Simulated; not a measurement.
Ta, diamond: geometry optimisation

These are results of an electronic-structure code, DFT, r2SCAN, plane waves (500 eV) with PAW, scalar-relativistic, not measurements. (PAW data from PBE, frozen cores regenerated.)

k-point mesh 9×9×9, Fermi-Dirac smearing 0.1 eV, no spin polarisation. Cell and atoms relax.

Starting structure:

```
CELL_PARAMETERS angstrom
0.00000 2.89987 2.89987
2.89987 0.00000 2.89987
2.89987 2.89987 0.00000
ATOMIC_POSITIONS crystal
Ta 0.12500 0.12500 0.12500
Ta 0.87500 0.87500 0.87500
```

Task: What cell does the relaxation end in?

Result: Fd-3m with a = 6.060 Å; 27.81 Å³ per atom against 24.39 at the start (14.1 %).

Task: How much energy does the relaxation gain?

Result: 108.6 meV per atom.

Timing: the r2SCAN relaxation behind this (2 atoms in its input) needed 25 s of wall time on one thread of Intel Xeon Platinum 8259CL (Skylake/Cascade Lake). The host was shared with other jobs. The program was a development build.
